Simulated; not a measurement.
Level of theory: DFT PBE, scalar-relativistic, plane waves, PAW, and for the lanthanide a 4f-in-core norm-conserving potential. All cells share a 690 eV cutoff and Γ-centred k meshes spaced about 0.3 Å⁻¹ or finer (0.25 for metals, 2π included). No spin polarisation in the final relaxations.

All energies are static (0 K, no zero-point motion). All come from trial cells, and lower structures may exist.

Task: Order these relaxed structures of Ho₂Sb₂N by energy, lowest first, with the energy over the lowest of them.
A.

Space group Amm2 (No. 38). a = 3.248 Å, b = 9.930 Å, c = 9.629 Å, α = 90.00°, β = 90.00°, γ = 90.00°
| atom | site | symmetry | x | y | z |
| --- | --- | --- | --- | --- | --- |
| Ho | 4e | m.. | 0.5000 | 0.1556 | 0.2457 |
| Sb | 4d | m.. | 0.0000 | 0.6517 | 0.4529 |
| N | 2a | mm2 | 0.0000 | 0.0000 | 0.2760 |

B.

Space group Immm (No. 71). a = 3.343 Å, b = 7.788 Å, c = 8.930 Å, α = 90.00°, β = 90.00°, γ = 90.00°
```tsv
atom	site	symmetry	x	y	z
Ho	4h	m2m	0.5000	0.7994	0.0000
Sb	4j	mm2	0.0000	0.5000	0.8282
N	2a	mmm	0.0000	0.0000	0.0000
```

Result: B (0 meV/atom), A (163 meV/atom). Forms: B Immm; A Amm2. Counting N or Sb atoms around Ho (for each partner element, those within 1.25 times its shortest distance or 1.15 times the sum of covalent radii, where it is the nearest in units of that sum or under 1.3): B has Ho 8; A has Ho 6. A holds Sb–Sb pairs (shortest 3.01 Å); in B the shortest Sb–Sb distance is 3.07 Å, near bonding range too.

These runs have no spin–orbit coupling, which can matter for Sb. Cells relaxed within their symmetry can be saddle points. Some types were kept out of the candidates beforehand, so the set may lack a known form.

The lanthanide is trivalent by construction, without f bands, f moments or other valences.

Run times: 4 of the runs behind this (inputs of 5 atoms; 1 unconverged or failed) lasted 2.9 to 12 min of wall time each, on one thread of Arm Neoverse V1. Launch command: `dft run input.yaml --threads 1 --pin off --max-ram 2816MiB --backend cpu --events-out ev --progress --plain --runs-dir out`. The hosts were shared, and the program was a development build.
